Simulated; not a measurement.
# The perfect zigzag graphene nanoribbon (N = 6, H edges), part 3 of 4

Aim: is the zigzag graphene nanoribbon (N = 6, H edges) a metal or a semiconductor?

DFT PBE, plane waves, PAW; relaxation of a wire's period (the session's first sound run).

So far, band gap (eV): step 3 (the perfect wire, PBE) 0.476; step 4 (LDA PBE, k-mesh 1×1×25) 0.268; step 5 (PBEsol PBE, k-mesh 1×1×25) 0.415; step 6 (r2SCAN PBE, cutoff 500 eV, k-mesh 1×1×25) 1.02.

## 7. Another level of theory, k-mesh 1×1×25

This step: DFT PBE, plane waves, PAW; bands of a perfect wire at the PBE geometry.

The same atoms without spin show what the magnetic order does to the bands. Against the first PBE run of this kind, the mesh along the wire has 25 points against 33.

input.yaml reads:

```yaml
crystal:
  lattice:
    - [20.5, 0.0, 0.0]
    - [0.0, 7.0, 0.0]
    - [0.0, 0.0, 2.4639059866]
  atoms:
    - { symbol: H, position: [0.16933243, 0.5, 0.0] }
    - { symbol: C, position: [0.22260415, 0.5, 0.0] }
    - { symbol: C, position: [0.360713706, 0.5, 0.0] }
    - { symbol: C, position: [0.43052646, 0.5, 0.0] }
    - { symbol: C, position: [0.569473531, 0.5, 0.0] }
    - { symbol: C, position: [0.639286285, 0.5, 0.0] }
    - { symbol: C, position: [0.777395859, 0.5, 0.0] }
    - { symbol: H, position: [0.830667592, 0.5, 0.0] }
    - { symbol: C, position: [0.255851569, 0.5, 0.5] }
    - { symbol: C, position: [0.326234739, 0.5, 0.5] }
    - { symbol: C, position: [0.465135652, 0.5, 0.5] }
    - { symbol: C, position: [0.534864338, 0.5, 0.5] }
    - { symbol: C, position: [0.673765256, 0.5, 0.5] }
    - { symbol: C, position: [0.744148434, 0.5, 0.5] }
kpoints:
  mp_grid: { grid: [1, 1, 25] }
  band_path: { path: ["Γ", Z], npoints: 50 }
scf:
  occupations: { method: fermi_dirac, width: 0.05 }
hamiltonian:
  xc: pbe
```

Launch:

```bash
> dft run input.yaml --threads 8 --pin off --max-ram 16384MiB --backend cpu --events-out ev --progress --plain --runs-dir out
```

Numbers of over 12 decimals in the logs are rounded to 6 here.

Log:

```text
[...]
Crystal: 14 atoms, lattice volume = 353.571 Å³
Basis set: ecut = 420 eV, 6895 PW (Γ)
Bands: 39, of which v1, the nominal top of the filled ones, is band 25 counted from 1 (24 counted from 0)
Symmetry: 8 space group operations
[...]
k-points: 13 of 25
[...]
--- Band table (eV; the first three rows and the last of 13) ---
  k-point 0: bands = [... 21 lower, -4.4668, -3.8777, -3.8420, -3.4537, 1.7169, 2.2370, 2.5144, 2.6711, ... 10 higher]
  k-point 1: bands = [... 21 lower, -4.5170, -3.9898, -3.8828, -3.4197, 1.7101, 2.2727, 2.5517, 2.7080, ... 10 higher]
  k-point 2: bands = [... 21 lower, -4.4178, -4.2974, -4.0108, -3.3179, 1.6850, 2.3794, 2.6637, 2.8182, ... 10 higher]
  k-point 12: bands = [... 21 lower, -2.9228, -2.8641, -2.7987, -0.6816, -0.6813, 1.3062, 1.3263, 1.6776, ... 10 higher]
[key lines of the parts left out:]
SCF converged after 9 iterations
Free energy (F): -3042.574516 eV
Fermi energy:    -0.650478 eV
```

Elapsed: 5.7 s, on 8 threads of Arm Neoverse V1, shared host; peak memory 1 GiB; 44 s of CPU time.

Electronic bands along the path, in eV, zero at the Fermi level:

| point | band 22 | band 23 | band 24 | band 25 | band 26 | band 27 | band 28 | band 29 |
| --- | --- | --- | --- | --- | --- | --- | --- | --- |
| Γ | -3.82 | -3.23 | -3.19 | -2.80 | 2.37 | 2.89 | 3.16 | 3.32 |
| halfway | -4.80 | -3.81 | -2.65 | -1.51 | 1.65 | 2.93 | 4.24 | 4.35 |
| Z | -2.34 | -2.32 | -2.23 | -0.04 | -0.03 | 1.93 | 2.07 | 2.33 |

Bands cross the Fermi level, where there was a gap of 0.476 eV under PBE at the relaxed period.

## 8. Comparing the runs

Times are for 8 threads of Arm Neoverse V1, shared host. The runs compared:

| no. | level | band gap (eV) | time | memory (GiB) |
| --- | --- | --- | --- | --- |
| 1 | LDA | 0.268 | 25 s | 1.3 |
| 2 | PBEsol | 0.415 | 24 s | 1.3 |
| 3 | r2SCAN | 1.016 | 58 s | 2.1 |
| 4 | PBE, no spin | 0 | 5.7 s | 1.0 |

## 9. At a strained period, period over the relaxed period 1.03, k-mesh 1×1×24

This step: DFT PBE, plane waves, PAW; relaxation at a fixed period.

The period is set to 1.03 times the relaxed one and the atoms relax within it: strain changes bond lengths and angles, which shifts the bands against each other. Against the first PBE run of this kind, the mesh along the wire has 24 points against 33.

The cell differs from the one that the last finished run ended in (c 2.464 → 2.538 Å).

input.yaml reads:

```yaml
crystal:
  lattice:
    - [20.5, 0.0, 0.0]
    - [0.0, 7.0, 0.0]
    - [0.0, 0.0, 2.5378231662]
  atoms:
    - { symbol: H, position: [0.16933243, 0.5, 0.0] }
    - { symbol: C, position: [0.22260415, 0.5, 0.0], spin: 0.16 }
    - { symbol: C, position: [0.360713706, 0.5, 0.0] }
    - { symbol: C, position: [0.43052646, 0.5, 0.0] }
    - { symbol: C, position: [0.569473531, 0.5, 0.0] }
    - { symbol: C, position: [0.639286285, 0.5, 0.0] }
    - { symbol: C, position: [0.777395859, 0.5, 0.0], spin: -0.16 }
    - { symbol: H, position: [0.830667592, 0.5, 0.0] }
    - { symbol: C, position: [0.255851569, 0.5, 0.5], spin: -0.07 }
    - { symbol: C, position: [0.326234739, 0.5, 0.5], spin: 0.09 }
    - { symbol: C, position: [0.465135652, 0.5, 0.5] }
    - { symbol: C, position: [0.534864338, 0.5, 0.5] }
    - { symbol: C, position: [0.673765256, 0.5, 0.5], spin: -0.09 }
    - { symbol: C, position: [0.744148434, 0.5, 0.5], spin: 0.07 }
magnetization:
  spin_polarized: true
kpoints:
  mp_grid: { grid: [1, 1, 24] }
  band_path: { path: ["Γ", Z], npoints: 50 }
scf:
  occupations: { method: fermi_dirac, width: 0.05 }
hamiltonian:
  xc: pbe
relax:
  max_steps: 40
  f_tol: 0.02
output:
  stress: true
```

Log:

```text
Warning: output.stress: scf.convergence.dr2_threshold = 1e-7 eV (the SCF's general default) is looser than the 1.4e-9 eV advised for a printed stress (1e-10 eV for each atom of the cell: 14). What an SCF threshold leaves in a stress goes as its square root, and in the free energy as the threshold itself, and one threshold admits the most on a small cell: [figures from the program's tests cut] Every solve of this run  [...]
[...]
Crystal: 14 atoms, lattice volume = 364.178 Å³
Basis set: ecut = 420 eV, 7159 PW (Γ), exchange–correlation on 288×96×36 points (8 copies of the dense FFT grid, shifted against one another)
Bands: 40, of which v1, the nominal top of the filled ones, is band 25 counted from 1 (24 counted from 0)
Symmetry: 4 space group operations
[...]
k-points: 13 of 24
[...]
Starting moments: Σ|m| = 0.64 μB on 6 of 14 sites
[...]
SCF iter   1: F=—  HF=-3049.204758 eV  |F-HF|=—  |Δ(HF+E_count)|=         —  Δρ=3.54e-2 (↑3.54e-2 ↓3.54e-2)  dr2=1.76e1  dr2_m=1.39e-2  M=-0.000 μB ∫|m|=0.451 μB  β_m=0.30  ethr=3.10e-3  ⟨swp⟩=6.8  Hψ=5292  notcnv=0  defer=51
[...]
SCF iter  16: F=-3042.299919 eV  HF=-3042.299919 eV  |F-HF|=1.58e-8  |Δ(HF+E_count)|=   1.86e-8  Δρ=2.53e-6 (↑2.53e-6 ↓2.46e-6)  dr2=1.12e-8  dr2_m=1.88e-8  M=0.000 μB ∫|m|=0.972 μB  ethr=2.87e-10  ⟨swp⟩=2.7  Hψ=1864  notcnv=0
SCF 1 converged in 16 iterations: F = -3042.299919 eV  dr2 = 1.12e-8
[...]
relax step   1: F+E_penalty+E_count = -3042.29991879 eV  Δ(F+E_penalty+E_count) = +0.000e0 eV  max|allowed force component| = 5.121e-1 eV/Å  Δτ_max = 0.0000 Å  (16 SCF iters, dr2 threshold 1.00e-5 eV, accepted)
[...]
SCF iter   8: F=-3042.314226 eV  HF=-3042.314226 eV  |F-HF|=3.57e-8  |Δ(HF+E_count)|=   5.68e-9  Δρ=3.24e-6 (↑3.22e-6 ↓3.24e-6)  dr2=2.83e-8  dr2_m=2.46e-8  M=0.000 μB ∫|m|=0.967 μB  ethr=1.30e-9  ⟨swp⟩=1.7  Hψ=2212  notcnv=0
SCF 2 converged in 8 iterations: F = -3042.314226 eV  dr2 = 2.83e-8
[...]
relax step   2: F+E_penalty+E_count = -3042.31422621 eV  Δ(F+E_penalty+E_count) = -1.431e-2 eV  max|allowed force component| = 1.855e-1 eV/Å  Δτ_max = 0.0278 Å  (8 SCF iters, dr2 threshold 1.64e-5 eV, accepted)
SCF iter   1: F=—  HF=-3042.315777 eV  |F-HF|=—  |Δ(HF+E_count)|=         —  Δρ=3.64e-4 (↑3.64e-4 ↓3.64e-4)  dr2=8.61e-4  dr2_m=2.14e-5  M=0.000 μB ∫|m|=0.964 μB  β_m=0.30  ethr=1.79e-5  ⟨swp⟩=4.0  Hψ=2496  notcnv=0  defer=198
[...]
SCF iter   9: F=-3042.315712 eV  HF=-3042.315712 eV  |F-HF|=2.16e-10  |Δ(HF+E_count)|=   1.30e-8  Δρ=8.28e-7 (↑7.40e-7 ↓8.28e-7)  dr2=2.38e-9  dr2_m=1.85e-9  M=-0.000 μB ∫|m|=0.961 μB  ethr=5.89e-12  ⟨swp⟩=1.0  Hψ=2992  notcnv=0
SCF 3 converged in 9 iterations: F = -3042.315712 eV  dr2 = 2.38e-9
relax step   3: F+E_penalty+E_count = -3042.31571212 eV  Δ(F+E_penalty+E_count) = -1.486e-3 eV  max|allowed force component| = 2.070e-2 eV/Å  Δτ_max = 0.0071 Å  (9 SCF iters, dr2 threshold 2.15e-6 eV, accepted)
SCF iter   1: F=—  HF=-3042.315635 eV  |F-HF|=—  |Δ(HF+E_count)|=         —  Δρ=5.45e-5 (↑5.45e-5 ↓5.45e-5)  dr2=2.22e-5  dr2_m=2.46e-7  M=-0.000 μB ∫|m|=0.961 μB  β_m=0.30  ethr=3.08e-7  ⟨swp⟩=3.3  Hψ=2262  notcnv=0  defer=198
[...]
SCF iter   8: F=-3042.315736 eV  HF=-3042.315736 eV  |F-HF|=1.78e-10  |Δ(HF+E_count)|=  2.76e-10  Δρ=2.95e-7 (↑2.93e-7 ↓2.95e-7)  dr2=1.11e-10  dr2_m=2.68e-10  M=-0.000 μB ∫|m|=0.960 μB  ethr=5.90e-12  ⟨swp⟩=1.3  Hψ=2466  notcnv=0
SCF 4 converged in 8 iterations: F = -3042.315736 eV  dr2 = 1.11e-10
[...]
relax step   4: F+E_penalty+E_count = -3042.31573632 eV  Δ(F+E_penalty+E_count) = -2.420e-5 eV  max|allowed force component| = 1.314e-3 eV/Å  Δτ_max = 0.0010 Å  (8 SCF iters, accepted)
[...]
the search or the solves at the SCF's close seem to have found levels that the self-consistency loop had missed (the run counts 1). By its estimate they hold under 1e-12 electrons; where the run keeps them, the occupations were computed again with them
[...]
SCF converged after 8 iterations
Magnetization: -0.0000 μB (25.0000 up, 25.0000 down)
Absolute magnetization: 0.9604 μB (∫|ρ↑−ρ↓|, with the PAW one-centre terms)
[...]
Per-site moments (μB) at R_I (Å): [(-0.00224032, 0.450894), (0.059005, 0.450894), (-0.014224, 0.590239), (0.014555, 0.590239), (-0.014555, 0.590239), (0.014224, 0.590239), (-0.059005, 0.450895), (0.00224032, 0.450895), (-0.026250, 0.591522), (0.033909, 0.595448), (-0.010888, 0.589473), (0.010888, 0.589473), (-0.033909, 0.595449), (0.026250, 0.591522)]
Free energy (F): -3042.315736 eV
[...]
Internal energy: -3042.314563 eV  (E = F + TS)
E sigma→0 (E₀):  -3042.315150 eV
Entropy (-TS):   -0.001173 eV (-0.084 meV/atom)
Fermi energy:    -0.809487 eV
[...]
--- Forces (eV/Å), atoms counted from 1 ---
  atom   1  H      0.00128831     0.00000000     0.00000000
  atom   2  C     -0.00074531     0.00000000     0.00000000
  atom   3  C     -0.00032313     0.00000000     0.00000000
  atom   4  C      0.00086033     0.00000000     0.00000000
  atom   5  C     -0.00085406     0.00000000     0.00000000
  atom   6  C      0.00032601     0.00000000     0.00000000
  atom   7  C      0.00074554     0.00000000     0.00000000
  atom   8  H     -0.00131548     0.00000000     0.00000000
  atom   9  C     -0.00031067     0.00000000     0.00000000
  atom  10  C     -0.00057058     0.00000000     0.00000000
  atom  11  C     -0.00071639     0.00000000     0.00000000
  atom  12  C      0.00071582     0.00000000     0.00000000
  atom  13  C      0.00059776     0.00000000     0.00000000
  atom  14  C      0.00028691     0.00000000     0.00000000
  max |Σ_I F_I| component: 1.49e-5 eV/Å
--- Stress (GPa, compression-positive) ---
       -0.002806       0.000000       0.000000
        0.000000       0.122871       0.000000
        0.000000       0.000000      -8.724965
  P = ⅓ Tr σ = -2.8683 GPa (-28.683 kbar)
--- Band table (eV; the first three rows and the last of 26) ---
  k-point 0 ↑: bands = [... 21 lower, -4.4351, -4.1944, -3.8186, -3.2886, 1.5840, 2.1597, 2.4746, 2.5909, ... 11 higher]
  k-point 1 ↑: bands = [... 21 lower, -4.4018, -4.2937, -3.8680, -3.2543, 1.5701, 2.1957, 2.5126, 2.6281, ... 11 higher]
  k-point 2 ↑: bands = [... 21 lower, -4.5201, -4.3023, -4.0196, -3.1516, 1.5245, 2.3035, 2.6265, 2.7391, ... 11 higher]
  k-point 12 ↓: bands = [... 21 lower, -3.1930, -3.1829, -3.0806, -1.3150, -0.5303, 1.0971, 1.2572, 1.4919, ... 11 higher]
--- Relaxed structure (4 steps of the walk, 4 accepted, 0 SCFs on fresh bases) ---
  F+E_penalty+E_count = -3042.31573632 eV   max|allowed force component| = 1.314e-3 eV/Å
  atoms:
    - { symbol: H, position: [0.170955, 0.5, 0.0] }
    - { symbol: C, position: [0.224276, 0.5, 0.0] }
    - { symbol: C, position: [0.361239, 0.5, 0.0] }
    - { symbol: C, position: [0.431039, 0.5, 0.0] }
    - { symbol: C, position: [0.568961, 0.5, 0.0] }
    - { symbol: C, position: [0.638760, 0.5, 0.0] }
    - { symbol: C, position: [0.775724, 0.5, 0.0] }
    - { symbol: H, position: [0.829045, 0.5, 0.0] }
    - { symbol: C, position: [0.256861, 0.5, 0.500000] }
    - { symbol: C, position: [0.327276, 0.5, 0.500000] }
    - { symbol: C, position: [0.465146, 0.5, 0.500000] }
    - { symbol: C, position: [0.534854, 0.5, 0.500000] }
    - { symbol: C, position: [0.672724, 0.5, 0.500000] }
    - { symbol: C, position: [0.743139, 0.5, 0.500000] }
```

Run time: 42 s. Hardware: 8 threads; peak memory 1.4 GiB; 5.3 min of CPU time.

Relaxation path:

| step | energy less that of the first step (eV) | largest force component (eV/Å) |
| --- | --- | --- |
| 1 | 0.0000 | 0.5121 |
| 2 | -0.0143 | 0.1855 |
| 3 | -0.0158 | 0.0207 |
| 4 | -0.0158 | 0.0013 |

Forces are held to the 4 operations that the run works with; a distortion that breaks them can't arise in this run.

The atoms that moved most (Å):

| atom | dx | dy | dz | length |
| --- | --- | --- | --- | --- |
| C2 | 0.034 | 0.000 | 0.000 | 0.034 |
| C7 | -0.034 | 0.000 | 0.000 | 0.034 |
| H1 | 0.033 | 0.000 | 0.000 | 0.033 |
| H8 | -0.033 | 0.000 | 0.000 | 0.033 |
| C13 | -0.021 | 0.000 | 0.000 | 0.021 |
| C10 | 0.021 | 0.000 | 0.000 | 0.021 |
| C9 | 0.021 | 0.000 | 0.000 | 0.021 |
| C14 | -0.021 | 0.000 | 0.000 | 0.021 |

The relaxed structure:

```xyz
14
Lattice="20.5000 0.0000 0.0000 0.0000 7.0000 0.0000 0.0000 0.0000 2.5378" Properties=species:S:1:pos:R:3
H     3.5046    3.5000    0.0000
C     4.5977    3.5000    0.0000
C     7.4054    3.5000    0.0000
C     8.8363    3.5000    0.0000
C    11.6637    3.5000    0.0000
C    13.0946    3.5000    0.0000
C    15.9023    3.5000    0.0000
H    16.9954    3.5000    0.0000
C     5.2656    3.5000    1.2689
C     6.7092    3.5000    1.2689
C     9.5355    3.5000    1.2689
C    10.9645    3.5000    1.2689
C    13.7908    3.5000    1.2689
C    15.2344    3.5000    1.2689
```

This step gave:

```yaml
energy_at_zero_smearing: -3042.3151 eV
absolute_moment: 0.9604 μB
band_gap: 0.508 eV
```

Electronic bands along the path, in eV, zero at the Fermi level:

| point | up 24 | up 25 | up 26 | up 27 | down 24 | down 25 | down 26 | down 27 |
| --- | --- | --- | --- | --- | --- | --- | --- | --- |
| Γ | -3.01 | -2.48 | 2.39 | 2.97 | -3.01 | -2.48 | 2.39 | 2.97 |
| halfway | -2.48 | -1.28 | 1.52 | 2.80 | -2.48 | -1.28 | 1.52 | 2.80 |
| Z | -2.27 | -0.51 | 0.28 | 1.91 | -2.27 | -0.51 | 0.28 | 1.91 |

The gap is 0.508 eV, against 0.476 eV under PBE at the relaxed period, with an absolute moment of 0.96 μB a cell.

## 10. Strain along the wire, period over the relaxed period 1.1, k-mesh 1×1×23

The period is set to 1.1 times the relaxed one and the atoms relax within it: strain changes bond lengths and angles, which shifts the bands against each other. Against the first PBE run of this kind, the mesh along the wire has 23 points against 33.

The cell differs from the one that the last finished run ended in (c 2.538 → 2.710 Å).

Changes to input.yaml since step 9:

```diff
@@ -4,3 +4,3 @@
     - [0.0, 7.0, 0.0]
-    - [0.0, 0.0, 2.5378231662]
+    - [0.0, 0.0, 2.7102965852]
   atoms:
@@ -23,3 +23,3 @@
 kpoints:
-  mp_grid: { grid: [1, 1, 24] }
+  mp_grid: { grid: [1, 1, 23] }
   band_path: { path: ["Γ", Z], npoints: 50 }
```

Log:

```text
[...]
Crystal: 14 atoms, lattice volume = 388.928 Å³
Basis set: ecut = 420 eV, 7655 PW (Γ), exchange–correlation on 288×96×40 points (8 copies of the dense FFT grid, shifted against one another)
Bands: 40, of which v1, the nominal top of the filled ones, is band 25 counted from 1 (24 counted from 0)
[...]
- { symbol: C, position: [0.772675, 0.5, 0.0] }
    - { symbol: H, position: [0.826024, 0.5, 0.0] }
    - { symbol: C, position: [0.258866, 0.5, 0.5] }
    - { symbol: C, position: [0.329064, 0.5, 0.5] }
    - { symbol: C, position: [0.465314, 0.5, 0.5] }
    - { symbol: C, position: [0.534686, 0.5, 0.5] }
    - { symbol: C, position: [0.670936, 0.5, 0.5] }
    - { symbol: C, position: [0.741134, 0.5, 0.5] }
[key lines of the parts left out:]
SCF converged after 9 iterations
Magnetization: -0.0000 μB (25.0000 up, 25.0000 down)
Free energy (F): -3039.707748 eV
Fermi energy:    -1.180829 eV
P = ⅓ Tr σ = -7.9156 GPa (-79.156 kbar)
```

Run time: 39 s. Hardware: 8 threads; peak memory 1.5 GiB.

Step by step:

| step | energy less that of the first step (eV) | largest force component (eV/Å) |
| --- | --- | --- |
| 1 | 0.0000 | 1.1396 |
| 2 | -0.0906 | 0.2030 |
| 3 | -0.0916 | 0.0599 |
| 4 | -0.0917 | 0.0018 |

Forces are held to the 4 operations that the run works with; a distortion that breaks them can't arise in this run.

The atoms that moved most (Å):

| atom | dx | dy | dz | length |
| --- | --- | --- | --- | --- |
| C7 | -0.097 | 0.000 | 0.000 | 0.097 |
| C2 | 0.097 | 0.000 | 0.000 | 0.097 |
| H8 | -0.095 | 0.000 | 0.000 | 0.095 |
| H1 | 0.095 | 0.000 | 0.000 | 0.095 |
| C14 | -0.062 | 0.000 | 0.000 | 0.062 |
| C9 | 0.062 | 0.000 | 0.000 | 0.062 |
| C10 | 0.058 | 0.000 | 0.000 | 0.058 |
| C13 | -0.058 | 0.000 | 0.000 | 0.058 |

Final coordinates:

```xyz
14
Lattice="20.5000 0.0000 0.0000 0.0000 7.0000 0.0000 0.0000 0.0000 2.7103" Properties=species:S:1:pos:R:3
H     3.5665    3.5000    0.0000
C     4.6602    3.5000    0.0000
C     7.4285    3.5000    0.0000
C     8.8528    3.5000    0.0000
C    11.6472    3.5000    0.0000
C    13.0715    3.5000    0.0000
C    15.8398    3.5000    0.0000
H    16.9335    3.5000    0.0000
C     5.3067    3.5000    1.3551
C     6.7458    3.5000    1.3551
C     9.5389    3.5000    1.3551
C    10.9611    3.5000    1.3551
C    13.7542    3.5000    1.3551
C    15.1933    3.5000    1.3551
```

Numbers from this step:

| Item | Value |
| --- | --- |
| energy at zero smearing | -3039.7074 eV |
| absolute moment | 1.242 μB |
| band gap | 0.575 eV |

The electronic bands at the labelled points (eV, zero at the Fermi level):

| point | up 24 | up 25 | up 26 | up 27 | down 24 | down 25 | down 26 | down 27 |
| --- | --- | --- | --- | --- | --- | --- | --- | --- |
| Γ | -2.88 | -1.79 | 2.23 | 3.20 | -2.88 | -1.79 | 2.23 | 3.20 |
| halfway | -2.10 | -0.80 | 1.16 | 2.46 | -2.10 | -0.80 | 1.16 | 2.46 |
| Z | -2.37 | -0.64 | 0.31 | 1.91 | -2.37 | -0.64 | 0.31 | 1.91 |

The gap is 0.575 eV, against 0.476 eV under PBE at the relaxed period, with an absolute moment of 1.24 μB a cell.

[end of part 3 of 4]

[Logs are printed without paths, hosts, clocks, repeated set-up lines and the standing remarks that a program may print on its own settings, such as how far it seeks lower states.]

[Hosts, paths, dates, database ids (printed as entryN), source tags and the programs' standing remarks are cut or masked in the printed files.]
